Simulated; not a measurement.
Method: DFT PBE, scalar-relativistic, plane waves, PAW. All cells share a 420 eV cutoff and Γ-centred k meshes spaced at most about 0.3 Å⁻¹ (about 0.25 or finer for metals, 2π included). Collinear spin in cells that started with moments and kept them past the coarse steps, no spin elsewhere.

Each of these unrelaxed guesses is relaxed in cell and atoms within its symmetry. A guess keeps its type if space group and coordination stay and the shape of the cell changes little (axis ratios within about 15 %, angles within 6°); the volume may change.

1. Ta4O

```
Ta O
1.0
     4.53690    0.00000    0.00000
     0.00000    4.53690    0.00000
     0.00000    0.00000    4.53690
Ta O
4 1
Cartesian
  1.1060 3.4309 3.4309
  3.4309 1.1060 3.4309
  3.4309 3.4309 1.1060
  1.1060 1.1060 1.1060
  0.0000 0.0000 0.0000
```

2. Al3As

```
Al As
1.0
     4.30631    0.00000    0.00000
    -2.15316    3.72938    0.00000
     0.00000    0.00000    4.54487
Al As
3 1
Direct
  0.00000 0.00000 0.50000
  0.33333 0.66667 0.00000
  0.66667 0.33333 0.00000
  0.00000 0.00000 0.00000
```

3. MnSi4C (collinear spin from parallel moments)

```
Mn Si C
1.0
     3.48041    0.00000    0.00000
    -1.74021    3.01413    0.00000
     0.00000    0.00000    7.04041
Mn Si C
1 4 1
Direct
  0.00000 0.00000 0.50000
  0.33333 0.66667 0.76655
  0.33333 0.66667 0.23345
  0.66667 0.33333 0.76655
  0.66667 0.33333 0.23345
  0.00000 0.00000 0.00000
```

4. Ta2Si3

```
Ta Si
1.0
     4.34820    0.00000    0.00000
     0.00000    4.34820    0.00000
     0.00000    0.00000    4.42335
Ta Si
2 3
Direct
  0.00000 0.50000 0.50000
  0.50000 0.00000 0.50000
  0.50000 0.50000 0.00000
  0.50000 0.50000 0.50000
  0.00000 0.00000 0.00000
```

Q: Which keep their type?

A: Guesses 1, 2 and 4 keep their type.

```json
{"guess": "1", "kept": "yes", "start group": "P-43m", "end group": "P-43m", "V start (Å³/atom)": "18.7", "V end": "17.0", "b/a and c/a, end over start": "1.00, 1.00", "nearest neighbours start": "O 4, Ta 1", "nearest neighbours end": "O 4, Ta 1"}
{"guess": "2", "kept": "yes", "start group": "P6/mmm", "end group": "P6/mmm", "V start (Å³/atom)": "18.2", "V end": "24.8", "b/a and c/a, end over start": "1.00, 0.99", "nearest neighbours start": "Al 2/6, As 8", "nearest neighbours end": "Al 2/6, As 8"}
{"guess": "3", "kept": "no", "start group": "P6/mmm", "end group": "P6/mmm", "V start (Å³/atom)": "12.3", "V end": "13.0", "b/a and c/a, end over start": "1.00, 0.54", "nearest neighbours start": "C 12, Mn 12, Si 3", "nearest neighbours end": "C 2, Mn 2, Si 5"}
{"guess": "4", "kept": "yes", "start group": "P4/mmm", "end group": "P4/mmm", "V start (Å³/atom)": "16.7", "V end": "19.0", "b/a and c/a, end over start": "1.00, 0.88", "nearest neighbours start": "Si 2/6/12, Ta 2", "nearest neighbours end": "Si 2/6/12, Ta 2"}
```

Neighbours count within 15 % of an atom's shortest distance; end groups are read at 0.02 Å (0.05 Å in metals).

Spin–orbit coupling, which can matter for Ta, is left out. Another magnetic order may lie lower. Cells relaxed within their symmetry can be saddle points.

In counts of neighbours, a slash parts the counts of unlike sites.

Run times: 4 of the runs behind this (PBE cell relaxation; inputs of 4 to 6 atoms) took 33 s to 2.2 min of wall time each, on one thread of Arm Neoverse V2. Launch command: `dft run input.yaml --threads 1 --pin off --max-ram 2560MiB --backend cpu --events-out ev --progress --plain --runs-dir out`. The hosts were shared, so the times are rough. The program was a development build.
